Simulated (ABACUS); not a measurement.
Crystal: GaF.

```
Ga F
1.0
     2.88766    0.00000    0.00000
     0.00000    2.88766    0.00000
     0.00000    0.00000    3.91613
Ga F
1 1
Direct
  0.00000 0.00000 0.00000
  0.50000 0.50000 0.50000
```

The cell was built by a generator and needn't be a form met in nature.

```yaml
Program: ABACUS 3.10.1
Task: single point
Functional: PBE
Potentials_or_basis: PseudoDojo NC SR 0.4.1 PBE standard
Cutoff: 1143 eV
Density_cutoff: 4572 eV
Basis: plane waves
k_mesh: 9 × 9 × 7
Occupations: fermi-dirac, width 0.05 eV
Spin: no spin polarisation
```

On this cell: pressure -3.9 GPa; largest force under 0.003 eV/Å; band gap on the k mesh 0.32 eV, indirect (least direct gap 1.57 eV).

The same run follows on a disturbed copy (atoms moved at random, drawn with an rms of 0.05 Å):

```
CELL_PARAMETERS angstrom
2.88766 0.00000 0.00000
0.00000 2.88766 0.00000
0.00000 0.00000 3.91613
ATOMIC_POSITIONS crystal
Ga 0.98601 0.01528 0.01043
F 0.50466 0.50872 0.51368
```

Task: What changes?

Result: The energy moves by -0.9 meV/atom; pressure -3.8 GPa; largest force 0.063 eV/Å; band gap on the k mesh 0.32 eV, indirect (least direct gap 1.57 eV).

Forces on the atoms (eV/Å):
```
Ga  -0.051  0.018 -0.031
F    0.051 -0.018  0.031
```

Stress tensor (GPa, compression positive):
```
  1.29   0.01  -0.01
  0.01   1.29   0.00
 -0.01   0.00 -14.13
```

Caveats: an odd mesh through Γ misses points on the zone boundary, where band edges often lie.

Run times: of two timed runs behind this (PBE single point; inputs of 2 atoms), the shorter needed 6 s of wall time and the longer 40 s, on 4 MPI ranks of AMD EPYC 7R43 (Zen 3). Launch command: `OMP_NUM_THREADS=1 mpirun -np 4 abacus > log`. The hosts were shared with other jobs, which can slow a run.
